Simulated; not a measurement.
Computed with an electronic-structure code, DFT PBE, scalar-relativistic, plane waves, PAW. Settings: cutoff 420 eV, Γ-centred meshes spaced at most about 0.3 Å⁻¹, and about 0.25 Å⁻¹ or finer for metals (2π included), Gaussian smearing. No spin polarisation.

Temperature and zero-point effects are left out.

Compare these two cells of La2SnO4, each relaxed at this level.

A.

```yaml
crystal:
  lattice:
    - [-2.14418, 2.14418, 6.35071]
    - [2.14418, -2.14418, 6.35071]
    - [2.14418, 2.14418, -6.35071]
  atoms:
    - { symbol: La, position: [0.34111, 0.34111, 0.00000] }
    - { symbol: La, position: [0.65889, 0.65889, 0.00000] }
    - { symbol: Sn, position: [0.00000, 0.00000, 0.00000] }
    - { symbol: O, position: [0.50000, 0.00000, 0.50000] }
    - { symbol: O, position: [0.00000, 0.50000, 0.50000] }
    - { symbol: O, position: [0.75000, 0.25000, 0.50000] }
    - { symbol: O, position: [0.25000, 0.75000, 0.50000] }
```

B.

```yaml
crystal:
  lattice:
    - [-2.04609, 2.04609, 7.28906]
    - [2.04609, -2.04609, 7.28906]
    - [2.04609, 2.04609, -7.28906]
  atoms:
    - { symbol: La, position: [0.36492, 0.36492, 0.00000] }
    - { symbol: La, position: [0.69182, 0.69182, 0.00000] }
    - { symbol: Sn, position: [0.03000, 0.03000, 0.00000] }
    - { symbol: O, position: [0.97112, 0.47112, 0.50000] }
    - { symbol: O, position: [0.47112, 0.97112, 0.50000] }
    - { symbol: O, position: [0.26551, 0.76551, 0.50000] }
    - { symbol: O, position: [0.76551, 0.26551, 0.50000] }
```

Problem. Which would you expect to be lower, and how large is the difference?

Solution. B is lower, by 154 meV/atom. A has space group I4/mmm (No. 139), 16.7 Å³/atom and no gap on its mesh; B has space group I4mm (No. 107), 17.4 Å³/atom and a gap of 1.78 eV. Counting O atoms around La and Sn (those within 1.25 times the shortest such distance or 1.15 times the sum of covalent radii, 1.27 where that leaves under three; a plus sign parts nearer from farther groups; a slash parts the counts of unlike sites), A has La 4+4, Sn 4 and B has La 4/8, Sn 4. The lower one is the more open, so pressure narrows the difference. In A, La is surrounded by 4 O at 2.44 Å, 4 O at 2.94 Å and 4 Sn at 3.64 Å; Sn is surrounded by 4 O at 2.14 Å and 8 La at 3.64 Å; O on a site of symmetry mmm has 2 Sn at 2.14 Å and 4 La at 2.94 Å; 1 more site not described. In B, around La on its first site lie 8 O at 2.51–2.57 Å and 4 Sn at 3.76 Å; around Sn lie 4 O at 2.22 Å and 8 La at 3.73–3.76 Å; around O on its first site lie 2 Sn at 2.22 Å, 2 La at 2.57 Å and 5 O at 2.89–3.00 Å; 2 more sites not described. Both come from invented guesses.

Kohn–Sham gaps at this level usually fall short of measured ones. Cells relaxed within their symmetry can be saddle points.
